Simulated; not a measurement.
Bi (buckled honeycomb monolayer) at its r2SCAN geometry, run in a plane-wave code at 4 levels of theory. No magnetic order. The prototype was imposed, so other structures may be more stable.

The LDA input:
```yaml
crystal:
  lattice:
    - [4.3148968867, 0.0, 0.0]
    - [-2.1574484433, 3.7368103186, 0.0]
    - [0.0, 0.0, 27.0530695984]
  atoms:
    - { symbol: Bi, position: [0.3333333333, 0.6666666667, 0.3127438498] }
    - { symbol: Bi, position: [0.6666666667, 0.3333333333, 0.3757744986] }
  periodic: [true, true, false]
kpoints:
  mp_grid: { grid: [12, 12, 1] }
  band_path:
    path: [[0.0, 0.0, 0.0], [0.5, 0.0, 0.0], [0.3333333333, 0.3333333333, 0.0]]
    npoints: 1
hamiltonian:
  xc: lda
scf:
  occupations: { method: fixed }
  n_extra_bands: 4
output:
  forces: true
  stress: true
  eigenvalues: true
```

Main results, then, where recorded, the levels near the gap in eV from the Fermi energy (columns number the bands from 0), one row a point of the path (Γ, M, K):
```
Crystal: 2 atoms, lattice volume = 436.202 Å³
Symmetry: 12 space group operations
Space group: P-3m1 (ITA 164)
```
```
Basis set: ecut = 420 eV, 8473 PW (Γ)
Bands: 19, of which v1, the nominal top of the filled ones, is band 15 counted from 1 (14 counted from 0)
k-points: 19 of 144
Free energy (F): -24171.167460 eV
Fermi energy:    -4.479154 eV
--- Forces (eV/Å), atoms counted from 1 ---
  atom   1  Bi      0.00000      0.00000      0.26523
  atom   2  Bi      0.00000      0.00000    -0.26523
--- 2D stress c σ (N/m, compression-positive) ---
       -1.060859       0.000000       0.000000
        0.000000      -1.060859       0.000000
        0.000000       0.000000       0.000000
  P = ½ c Tr σ = -1.0609 N/m
```
```tsv
band_11	band_12	band_13	band_14	band_15	band_16	band_17
-8.458	-0.747	0.000	0.000	0.541	2.593	2.593
-9.621	-3.107	-1.668	-1.452	1.376	2.227	3.266
-10.243	-3.235	-1.976	-1.976	1.381	3.091	3.091
```

With LDA the gap is 0.54 eV and direct, at Γ.

PBE+SOC. Against the first input these blocks differ (the band path and keys that only write files left aside):
```yaml
hamiltonian:
  xc: pbe
scf:
  occupations: { method: fermi_dirac, width: 0.02 }
  n_extra_bands: 8
magnetization:
  noncollinear: true
  spin_orbit: true
```

```
Basis set: ecut = 420 eV, 8473 PW (Γ)
Bands: 38, of which v1, the nominal top of the filled ones, is band 30 counted from 1 (29 counted from 0)
k-points: 19 of 144
Free energy (F): -24876.616283 eV
Fermi energy:    -3.652018 eV
--- Forces (eV/Å), atoms counted from 1 ---
  atom   1  Bi      0.00000      0.00000    -0.37209
  atom   2  Bi      0.00000      0.00000      0.37209
--- 2D stress c σ (N/m, compression-positive) ---
        0.838622       0.000000       0.000000
        0.000000       0.838622       0.000000
        0.000000       0.000000       0.000000
  P = ½ c Tr σ = 0.8386 N/m
```
```tsv
band_22	band_23	band_24	band_25	band_26	band_27	band_28	band_29	band_30	band_31	band_32	band_33	band_34	band_35
-8.729	-8.729	-2.396	-2.396	-0.395	-0.395	-0.383	-0.383	0.266	0.266	1.480	1.480	2.802	2.802
-9.904	-9.904	-3.799	-3.799	-2.982	-2.982	-1.467	-1.467	0.741	0.741	1.819	1.819	2.796	2.796
-10.503	-10.503	-4.039	-4.039	-3.014	-3.014	-2.190	-2.190	0.863	0.863	2.380	2.380	2.868	2.868
```

PBE+SOC gives an indirect gap of 0.57 eV, from Γ–M (0.17 of the way from Γ) to Γ; the least direct gap is 0.65 eV at Γ. The mean in-plane stress at these positions is +0.84 N/m, compression counted positive.

r2SCAN. Against the first input these blocks differ (the band path and keys that only write files left aside):
```yaml
hamiltonian:
  xc: r2scan
```

```
Basis set: ecut = 500 eV, 11037 PW (Γ)
Bands: 19, of which v1, the nominal top of the filled ones, is band 15 counted from 1 (14 counted from 0)
k-points: 19 of 144
Free energy (F): -24821.881824 eV
Fermi energy:    -4.391262 eV
--- Forces (eV/Å), atoms counted from 1 ---
  atom   1  Bi      0.00000      0.00000    -0.01465
  atom   2  Bi      0.00000      0.00000      0.01465
--- 2D stress c σ (N/m, compression-positive) ---
       -0.098214       0.000000       0.000000
        0.000000      -0.098214       0.000000
        0.000000       0.000000       0.000000
  P = ½ c Tr σ = -0.0982 N/m
```
```tsv
band_11	band_12	band_13	band_14	band_15	band_16	band_17
-8.543	-0.749	0.000	0.000	0.879	2.803	2.803
-9.799	-3.195	-1.702	-1.521	1.657	2.526	3.551
-10.471	-3.325	-2.049	-2.049	1.660	3.443	3.443
```

r2SCAN gives a direct gap of 0.88 eV at Γ. At this geometry r2SCAN finds -0.10 N/m, compression counted positive: its own equilibrium area is smaller.

Question: In the first input these blocks are replaced (the band path and keys that only write files left aside):
```yaml
kpoints:
  mp_grid: { grid: [6, 6, 1] }
hamiltonian:
  xc: r2scanh
```
What comes out?

Answer:
```
Basis set: ecut = 500 eV, 11037 PW (Γ)
Bands: 19, of which v1, the nominal top of the filled ones, is band 15 counted from 1 (14 counted from 0)
k-points: 7 of 36
Exchange kernel: α = 0.1000, full range, Wigner–Seitz truncation, v(0) = 21568.4221 eV·Å³, q-mesh 6×6×1
hybrid outer 1: dexx = +3.517e-4 eV, tail = 3.92e-7 eV
hybrid outer 2: dexx = +2.622e-9 eV, tail = 8.15e-10 eV, Δε = 2.71e-4 eV, ΔF = 1.25e-3 eV/Å
Free energy (F): -24819.872714 eV
Fermi energy:    -4.580350 eV
--- Forces (eV/Å), atoms counted from 1 ---
  atom   1  Bi      0.00000      0.00000      0.10388
  atom   2  Bi      0.00000      0.00000    -0.10388
--- 2D stress c σ (N/m, compression-positive) ---
       -0.212326       0.000000       0.000000
        0.000000      -0.212326       0.000000
        0.000000       0.000000       0.000000
  P = ½ c Tr σ = -0.2123 N/m
```
```tsv
band_11	band_12	band_13	band_14	band_15	band_16	band_17
-8.818	-0.797	0.000	0.000	1.223	3.237	3.237
-10.127	-3.347	-1.788	-1.595	2.036	2.934	4.013
-10.826	-3.487	-2.153	-2.153	2.042	3.889	3.889
```
With r2SCANh the gap is 1.22 eV and direct, at Γ. The mean stress, -0.2 N/m, is small, and the program warns that its thresholds are loose for a hybrid's stress.

The hybrids run on coarser meshes, which limits their stresses and small splittings of levels.

Totals of different functionals, or with and without spin-orbit coupling, can't be compared.

Only the levels marked +SOC include spin-orbit coupling.

The meshes of the hybrids are coarse, so their gaps aren't converged to the digits shown.

Run times: 7 timed runs behind this (inputs of 2 atoms) took 6.7 to 78 s of wall time each (median 22 s), on 2 threads of AMD EPYC 7R13 (Zen 3), plus one NVIDIA H100 GPU for 4 of the runs. Among them: LDA single point, 6.7 s on 2 threads; PBE band structure, 8.5 s on 2 threads; r2SCAN single point, 14 s on 2 threads; PBE relaxation, 22 s on one NVIDIA H100 GPU, with 2 threads; r2SCAN relaxation, 29 s on one NVIDIA H100 GPU, with 2 threads; r2SCANh single point, 78 s on one NVIDIA H100 GPU, with 2 threads. The times give a sense of scale, and aren't a controlled comparison. The hosts were shared with other jobs. The program was a development build.
